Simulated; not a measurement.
**BN: one input, then a changed one**

The cell was built from the zincblende type and relaxed in the same program, and has space group F-43m; it needn't be a known or the stable phase.

First run: DFT, r2SCAN, all-electron LAPW, scalar-relativistic.

Command: `dft run input.yaml --threads 1 --pin off --max-ram 2048MiB --backend cpu --events-out ev --progress --plain --runs-dir out` The run took about 22 s on 1 thread of a shared machine.

```yaml
crystal:
  lattice:
    - [0.0, 1.8123531715, 1.8123531715]
    - [1.8123531715, 0.0, 1.8123531715]
    - [1.8123531715, 1.8123531715, 0.0]
  atoms:
    - { symbol: B, position: [0.0, 0.0, 0.0] }
    - { symbol: "N", position: [0.25, 0.25, 0.25] }
kpoints:
  mp_grid: { grid: [16, 16, 16] }
  band_path:
    path:
      - [0.0, 0.0, 0.0]
      - [-0.5, -0.5, 0.0]
      - [-0.375, -0.375, 0.25]
      - [-0.375, 0.0, 0.375]
      - [0.0, 0.0, 0.0]
      - [0.0, 0.0, 0.5]
      - [-0.5, -0.25, 0.25]
      - [-0.5, -0.5, 0.0]
    npoints: 5
scf:
  occupations: { method: fermi_dirac, width: 0.03 }
hamiltonian:
  xc: r2scan
  pseudopotentials: { kind: all_electron, lapw: { basis_error: 0.00025 } }
output:
  forces: true
  stress: true
  eigenvalues: true
```

Result: converged; pressure -4.72 GPa; gap on the k mesh 4.98 eV; 6 SCF iterations.

A second input differs as follows:

```diff
@@ -21,5 +21,7 @@
     npoints: 5
 scf:
-  occupations: { method: fermi_dirac, width: 0.03 }
+  occupations: { method: fermi_dirac, width: 0.3 }
+  n_extra_bands: 0
+  max_iter: 100
 hamiltonian:
   xc: r2scan
```

**Question.** What is wrong with it, and what does the program do?

**Answer.** The fault is too few bands. The run refused before any iteration. The log ends:
```
Error: inconsistent input (scf.n_extra_bands, scf.occupations.method): n_bands = 6 leaves no empty band above the 6 bands per channel that the deck's 12 electrons occupy, and the occupations search for the Fermi level (a smearing at a finite width, or tetrahedra): a level found among occupied bands alone can fill a metal as an insulator; raise scf.n_extra_bands until at least 7 bands are solved (omitted, it auto-derives to 10) (see scf.n_extra_bands in the input reference)
```
